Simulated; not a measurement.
Theory: DFT PBE, scalar-relativistic, plane waves, PAW. Settings: cutoff 420 eV, Γ-centred meshes spaced at most about 0.3 Å⁻¹, and about 0.25 Å⁻¹ or finer for metals (2π included), Gaussian smearing. Spin is collinear in cells that carry moments; the others ran without spin or lost their moments.

Temperature and zero-point effects are left out.

Two relaxed structures of TiTe3Se:

A. (no moments)

```xyz
5
Lattice="5.2716 0.0000 0.0000 0.0000 5.2716 0.0000 0.0000 0.0000 5.2716" Properties=species:S:1:pos:R:3 pbc="T T T"
Ti    2.6358    2.6358    2.6358
Te    0.0000    2.6358    2.6358
Te    2.6358    0.0000    2.6358
Te    2.6358    2.6358    0.0000
Se    0.0000    0.0000    0.0000
```

B. (parallel moments up to 0.2 μB)

```xyz
5
Lattice="3.3140 1.9133 3.8433 -3.3140 1.9133 3.8433 0.0000 -3.8267 3.8433" Properties=species:S:1:pos:R:3 pbc="T T T"
Ti    0.0000    0.0000    0.0000
Te    0.0000   -1.9133    1.9216
Te    1.6570    0.9567    1.9216
Te   -1.6570    0.9567    1.9216
Se    0.0000    0.0000    5.7649
```

Question: Which would you expect to be lower, and how large is the difference?

Answer: B is lower, by 74 meV/atom. A has the antiperovskite type, space group Pm-3m (No. 221), 29.3 Å³/atom and no gap on its mesh; B has space group R-3m (No. 166), 29.2 Å³/atom and no gap. Counting Te or Ti atoms around Se (for each partner element, those within 1.25 times its shortest distance or 1.15 times the sum of covalent radii, where it is the nearest in units of that sum or under 1.3; the shortest distance is added where it exceeds 1.18 times the sum of covalent radii), A has Se 12 from 3.7 Å and B has Se 6 from 3.3 Å. Their magnetic states differ too, which can make part of the margin. Even the lower one lies +0.06 eV/atom against the reference forms of the elements (uncorrected), so neither is stable at this level. Both come from invented guesses. The lowest form computed isn't among them: it has space group P4mm (No. 99), 44.0 Å³/atom and lies 78 meV/atom below the best shown.

Spin–orbit coupling, which can matter for Te, is left out. Another magnetic order may lie lower. Cells relaxed within their symmetry can be saddle points. Some structure types and database cells were kept out of the candidates from the start, so a known form may be missing.
